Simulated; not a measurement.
Computed with DFT PBE, scalar-relativistic, plane waves, PAW. Settings: cutoff 420 eV, Γ-centred meshes spaced at most about 0.3 Å⁻¹, and about 0.25 Å⁻¹ or finer for metals (2π included), Gaussian smearing. No spin polarisation.

These are static total energies at zero pressure.

Task: Order these relaxed structures of Ta2F by energy, lowest first, with the energy over the lowest of them.
1.

```cif
data_structure
_symmetry_space_group_name_H-M 'R-3m:H'
_symmetry_Int_Tables_number 166
_cell_length_a 3.1395
_cell_length_b 3.1395
_cell_length_c 17.2280
_cell_angle_alpha 90.000
_cell_angle_beta 90.000
_cell_angle_gamma 120.000
_cell_volume 147.06
loop_
_atom_site_label
_atom_site_type_symbol
_atom_site_symmetry_multiplicity
_atom_site_Wyckoff_symbol
_atom_site_fract_x
_atom_site_fract_y
_atom_site_fract_z
_atom_site_occupancy
Ta1 Ta 6 c 0.00000 0.00000 0.77699 1
F1 F 3 a 0.00000 0.00000 0.00000 1
```

2.

```cif
data_structure
_symmetry_space_group_name_H-M 'C2/m'
_symmetry_Int_Tables_number 12
_cell_length_a 6.0390
_cell_length_b 2.7921
_cell_length_c 6.1340
_cell_angle_alpha 90.000
_cell_angle_beta 105.325
_cell_angle_gamma 90.000
_cell_volume 99.75
loop_
_atom_site_label
_atom_site_type_symbol
_atom_site_symmetry_multiplicity
_atom_site_Wyckoff_symbol
_atom_site_fract_x
_atom_site_fract_y
_atom_site_fract_z
_atom_site_occupancy
Ta1 Ta 4 i 0.59179 0.00000 0.82962 1
F1 F 2 c 0.00000 0.00000 0.50000 1
```

3.

```cif
data_structure
_symmetry_space_group_name_H-M 'P-3m1'
_symmetry_Int_Tables_number 164
_cell_length_a 2.8482
_cell_length_b 2.8482
_cell_length_c 6.5163
_cell_angle_alpha 90.000
_cell_angle_beta 90.000
_cell_angle_gamma 120.000
_cell_volume 45.78
loop_
_atom_site_label
_atom_site_type_symbol
_atom_site_symmetry_multiplicity
_atom_site_Wyckoff_symbol
_atom_site_fract_x
_atom_site_fract_y
_atom_site_fract_z
_atom_site_occupancy
Ta1 Ta 2 d 0.33333 0.66667 0.69449 1
F1 F 1 a 0.00000 0.00000 0.00000 1
```

Result: 2 (0 meV/atom), 3 (76 meV/atom), 1 (118 meV/atom). Forms: cell 2 C2/m; cell 3 P-3m1; cell 1 anti-cadmium chloride type, R-3m. Counting F atoms around Ta (those within 1.25 times the shortest such distance or 1.15 times the sum of covalent radii): cell 2 has Ta 2; cell 3 has Ta 3; cell 1 has Ta 3. All come from invented guesses.

Spin–orbit coupling, which can matter for Ta, is left out. In C2/m, P-3m1, R-3m an odd number of electrons in the primitive cell allows no gap without spin; a larger cell or a magnetic state could open one. A magnetic state wasn't ruled out in cells without spin, among them C2/m, P-3m1, R-3m. Cells relaxed within their symmetry can be saddle points. Some types were kept out of the candidates beforehand, so the set may lack a known form.
